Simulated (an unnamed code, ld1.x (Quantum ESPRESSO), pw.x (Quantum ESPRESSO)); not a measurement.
# Equation-of-state test of one TM potential (ruthenium (Ru))

ld1.x (Quantum ESPRESSO) 7.5 input, shortened:

```
&input
   title='Ru', zed=44., rel=1, dft='PBE', iswitch=3,
   config='[Kr] 4d7 5s1 5p0'
 /
 &inputp
   pseudotype=2, tm=.true., lloc=0,
   nlcc=.false.
 /
3
5P  2  1   0.00   0.00  4.20  4.20  0.0
4D  3  2   7.00   0.00  1.20  1.20  0.0
5S  1  0   1.00   0.00  2.45  2.45  0.0
 &test
   configts(1)='4d7 5s1 5p0'
 /
```

Crystal test: sc Ru in pw.x 7.5, no spin, 13³ k-points, Fermi–Dirac smearing 0.01 Ry, cutoffs 110/440 Ry. The reference is all-electron LAPW (unnamed code) with the same functional, mesh and smearing; V0 and B0 come from Birch–Murnaghan fits to the pressures at five volumes. Errors are pseudo minus all-electron; Δ is the rms difference of the E(V) curves that follow from these fits, minima aligned, over ±6 % about the mean V0. Mesh and smearing are coarse, so the numbers serve the comparison and aren't converged zero-temperature values; the lattice is a test structure that the element need not adopt.

```tsv
V (Å³/atom)	P all-electron (GPa)	P pseudo (GPa)
15.074	12.76	37.20
15.470	5.99	27.91
15.867	0.13	19.84
16.264	-4.94	12.81
16.660	-9.32	6.70
```

All-electron: a0 = 2.513 Å (V0 = 15.88 Å³/atom), B0 = 217.0 GPa.

Pseudopotential: mean pressure error (GPa): +19.97. The pressure does not cross zero within the volumes sampled, so no fit is given. The largest radius (4.20 bohr) exceeds half the bond length (2.37 bohr), so the spheres overlap, which is one possible source of error among others. This is a poor potential for the solid.

Q: At the middle volume, how do free energy and pressure move when the wave cutoff is lowered (ecutrho kept at four times it)?

A:

```csv
cutoff (Ry),shift of F (meV/atom),shift of P (GPa)
50,+561.8,-24.16
66,+77.9,-4.12
88,+4.7,-0.40
```

Input at the middle volume:

```
&control
  calculation='scf', prefix='x', pseudo_dir='./', outdir='./tmp', tstress=.true., disk_io='low'
/
&system
  ibrav=0, nat=1, ntyp=1, ecutwfc=110, ecutrho=440, nbnd=11,
  occupations='smearing', smearing='fd', degauss=0.01
/
&electrons
  conv_thr=1e-09, mixing_beta=0.4, electron_maxstep=70
/
ATOMIC_SPECIES
Ru 1.0 Ru.UPF
CELL_PARAMETERS angstrom
  2.51284060 0.00000000 0.00000000
  0.00000000 2.51284060 0.00000000
  0.00000000 0.00000000 2.51284060
ATOMIC_POSITIONS crystal
Ru 0.0000 0.0000 0.0000
K_POINTS automatic
13 13 13 0 0 0
```

```bash
pw.x < Ru.scf.in > Ru.scf.out
```

Lines of the output:

```
Message from routine setup:
     using ibrav=0 with symmetry is DISCOURAGED, use correct ibrav instead
     lattice parameter (alat)  =       4.7486  a.u.
     unit-cell volume          =     107.0758 (a.u.)^3
     number of electrons       =         8.00
     number of Kohn-Sham states=           11
     kinetic-energy cutoff     =     110.0000  Ry
     charge density cutoff     =     440.0000  Ry
     scf convergence threshold =      1.0E-09
     Exchange-correlation= PBE
     number of k points=    84  Fermi-Dirac smearing, width (Ry)=  0.0100
     iteration #  1     ecut=   110.00 Ry     beta= 0.40
     total energy              =     -32.89586192 Ry
     estimated scf accuracy    <       0.06006181 Ry
     iteration #  2     ecut=   110.00 Ry     beta= 0.40
     total energy              =     -32.90182485 Ry
     estimated scf accuracy    <       0.00244046 Ry
     iteration #  3     ecut=   110.00 Ry     beta= 0.40
     total energy              =     -32.90225087 Ry
     estimated scf accuracy    <       0.00008614 Ry
     iteration #  4     ecut=   110.00 Ry     beta= 0.40
     total energy              =     -32.90225406 Ry
     estimated scf accuracy    <       0.00000130 Ry
     iteration #  5     ecut=   110.00 Ry     beta= 0.40
     total energy              =     -32.90225425 Ry
     estimated scf accuracy    <       0.00000007 Ry
     iteration #  6     ecut=   110.00 Ry     beta= 0.40
     total energy              =     -32.90225426 Ry
     estimated scf accuracy    <          7.0E-09 Ry
     iteration #  7     ecut=   110.00 Ry     beta= 0.40
     the Fermi energy is    13.9964 ev
!    total energy              =     -32.90225426 Ry
     estimated scf accuracy    <          4.8E-11 Ry
     smearing contrib. (-TS)   =      -0.00661403 Ry
     The total energy is F=E-TS. E is the sum of the following terms:
     one-electron contribution =       8.89164261 Ry
     hartree contribution      =       3.19357578 Ry
     xc contribution           =      -6.74058080 Ry
     ewald contribution        =     -38.24027782 Ry
     convergence has been achieved in   7 iterations
          total   stress  (Ry/bohr**3)                   (kbar)     P=      198.38
```

The run at the middle volume (84 k-points, 7 iterations) took about 11 s on one core of a shared host (Neoverse-V1, 32 threads, 247 GiB, load 19).
